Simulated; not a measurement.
Structure search for ZrInF3

Computed with DFT PBE, scalar-relativistic, plane waves, PAW. All cells share a 420 eV cutoff and Γ-centred k meshes spaced at most about 0.3 Å⁻¹ (about 0.25 or finer for metals, 2π included). Spin is collinear in cells that carry moments; the others ran without spin or lost their moments.

Formation energies are uncorrected and refer to the elements' standard structures at the same level (F₂ as a molecule).

Temperature and zero-point effects are left out. Only the structures computed here compete, so a lower one can exist. Weakly bound directions are ill-defined at this level, which has no dispersion term (P4mm), and this can change margins and order among such cells. Another magnetic order may lie lower.

Invented guesses were relaxed alike, and ends that match in structure, energy and magnetic state were merged. ΔE counts from the first row. Coordination counts F atoms around In and Zr (those within 1.25 times the shortest such distance or 1.15 times the sum of covalent radii; a plus sign parts nearer from farther groups; the shortest distance is added where it is long for a bond). The ends were matched against large subsets of the Crystallography Open Database and the Materials Project, so a missing match doesn't prove that a structure is unreported.

```json
{"#": "1", "reached from": "TlZnF3 type (P4mm)", "type and space group": "P4mm (No. 99)", "atoms": "5", "Å³/atom": "21.3", "coordination": "Zr 4+4, In 1 from 2.5 Å", "ΔE (meV/atom)": "0", "gap on mesh (eV)": "0.00", "moments": "none", "in databases": "no match"}
{"#": "2", "reached from": "random cell", "type and space group": "cubic perovskite, Pm-3m (No. 221)", "atoms": "5", "Å³/atom": "17.4", "coordination": "Zr 6, In 12 from 3.1 Å", "ΔE (meV/atom)": "27", "gap on mesh (eV)": "0.00", "moments": "parallel, 0.6 μB", "in databases": "no match"}
{"#": "3", "reached from": "random cell", "type and space group": "P6/mmm (No. 191)", "atoms": "5", "Å³/atom": "21.6", "coordination": "Zr 6, In 12 from 3.9 Å", "ΔE (meV/atom)": "284", "gap on mesh (eV)": "0.00", "moments": "none", "in databases": "no match"}
{"#": "4", "reached from": "Ce3InC type (Pm-3m)", "type and space group": "cubic perovskite, Pm-3m (No. 221)", "atoms": "5", "Å³/atom": "18.4", "coordination": "Zr 12 from 3.2 Å, In 6", "ΔE (meV/atom)": "1052", "gap on mesh (eV)": "0.00", "moments": "parallel, 1.7 μB", "in databases": "no match"}
```

The lowest: Space group P4mm (No. 99), tetragonal, a = 3.549 Å, c = 8.474 Å. Around Zr lie 4 F at 2.07 Å and 4 F at 2.62 Å; In is surrounded by 1 F at 2.52 Å; F on a site of symmetry 2mm has 2 Zr at 2.07 Å and 6 F at 2.51–2.54 Å; F on a site of symmetry 4mm is surrounded by 1 In at 2.52 Å, 4 F at 2.54 Å and 4 Zr at 2.62 Å. Its energy over the elements is −2.25 eV/atom. Whether it is stable depends on the other phases of the system, which aren't compared here. An observed structure of this formula, if there is one, may be missing.

```xyz
5
Lattice="3.5489 0.0000 0.0000 0.0000 3.5489 0.0000 0.0000 0.0000 8.4743" Properties=species:S:1:pos:R:3 pbc="T T T"
Zr    0.0000    0.0000    1.2107
In    1.7744    1.7744    6.4050
F     1.7744    0.0000    2.2731
F     0.0000    1.7744    2.2731
F     1.7744    1.7744    0.4519
```

The second: Space group Pm-3m (No. 221), cubic, a = 4.428 Å. Zr is surrounded by 6 F at 2.21 Å; In has 12 F at 3.13 Å (long contacts); F is surrounded by 2 Zr at 2.21 Å, 4 In at 3.13 Å and 8 F at 3.13 Å. Counting F atoms around In and Zr, the first has Zr 4+4, In 1 from 2.5 Å and the second has Zr 6, In 12 from 3.1 Å. Cells relaxed within their symmetry can be saddle points. Some types were kept out of the candidates beforehand, so the set may lack a known form.
